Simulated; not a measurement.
Level of theory: DFT PBE, scalar-relativistic, plane waves, PAW. Cutoff 420 eV, Γ-centred meshes of about 0.25 Å⁻¹ or finer for metals and 0.3 Å⁻¹ for insulators (2π included), Gaussian smearing. No spin polarisation.

Temperature and zero-point effects are left out.

Two forms of Bi3SbO3 were relaxed alike.

A.

Space group P4mm (No. 99). a = 3.922 Å, b = 3.922 Å, c = 9.596 Å, α = 90.00°, β = 90.00°, γ = 90.00°
| atom | site | symmetry | x | y | z |
| --- | --- | --- | --- | --- | --- |
| Sb | 1a | 4mm | 0.0000 | 0.0000 | 0.3105 |
| Bi | 1b | 4mm | 0.5000 | 0.5000 | 0.9909 |
| Bi | 1a | 4mm | 0.0000 | 0.0000 | 0.7243 |
| Bi | 1b | 4mm | 0.5000 | 0.5000 | 0.4808 |
| O | 2c | 2mm. | 0.5000 | 0.0000 | 0.8590 |
| O | 1a | 4mm | 0.0000 | 0.0000 | 0.1025 |

B.

Space group P4mm (No. 99). a = 3.894 Å, b = 3.894 Å, c = 9.645 Å, α = 90.00°, β = 90.00°, γ = 90.00°
```csv
atom,site,symmetry,x,y,z
Sb,1a,4mm,0.0000,0.0000,0.3666
Bi,1b,4mm,0.5000,0.5000,0.1308
Bi,1a,4mm,0.0000,0.0000,0.8641
Bi,1b,4mm,0.5000,0.5000,0.5367
O,2c,2mm.,0.0000,0.5000,0.0003
O,1b,4mm,0.5000,0.5000,0.7611
```

Question: Which form is favoured at zero pressure, and by what margin per atom?

Answer: They are level within the accuracy (2 meV/atom apart, with B the lower in these runs). A has space group P4mm (No. 99), 21.1 Å³/atom and no gap on its mesh; B has space group P4mm (No. 99), 20.9 Å³/atom and no gap. The shortest distance is 2.00 Å (Sb–O) in A and 2.16 Å (Bi–O) in B. In A, Sb is surrounded by 1 O at 2.00 Å and 4 Bi at 3.22 Å; around Bi on its first site lie 4 O at 2.33 Å; O on a site of symmetry 2mm has 4 Bi at 2.33–2.35 Å, 4 O at 2.77 Å and 2 O at 3.05 Å; 3 more sites not described. In B, Sb has 4 Bi at 3.21 Å, 4 Bi at 3.57 Å, 4 Sb at 3.89 Å and 4 O at 4.03 Å; around Bi on its first site lie 4 O at 2.32 Å, 1 O at 3.56 Å and 4 Sb at 3.57 Å; O on a site of symmetry 2mm is surrounded by 4 Bi at 2.32–2.35 Å, 4 O at 2.75 Å, 2 O at 3.02 Å, 4 O at 3.89 Å and 2 Sb at 4.03 Å; 3 more sites not described. Both come from trial cells of a structure search, whose lowest cell (Pm, 21.9 Å³/atom) lies 56 meV/atom below the lower of the two.

For metals, differences of a few meV/atom aren't resolved. Weakly bound directions are ill-defined at this level, which has no dispersion term (P4mm at 21.1 Å³/atom, P4mm at 20.9 Å³/atom), and this can change margins and order among such cells. These runs have no spin–orbit coupling, which can matter for Bi and Sb. The zero gap of P4mm at 21.1 Å³/atom, P4mm at 20.9 Å³/atom may come from the functional, which often closes small gaps. With atoms moved at random, A (by 56 meV/atom) fell into a lower structure. B had no clear such test and can be a saddle point. Some structure types and database cells were kept out of the candidates from the start, so a known form may be missing.

Timing: 3 of the runs behind this (PBE cell relaxation; inputs of 7 to 14 atoms) took 22 s to 3.3 min of wall time each, on 1 to 4 threads of AMD EPYC 9R45 (Zen 5). Launch command of the longest: `dft run input.yaml --threads 4 --pin off --max-ram 10240MiB --backend cpu --events-out ev --progress --plain --runs-dir out`. The hosts were shared with other jobs. The program was a development build.
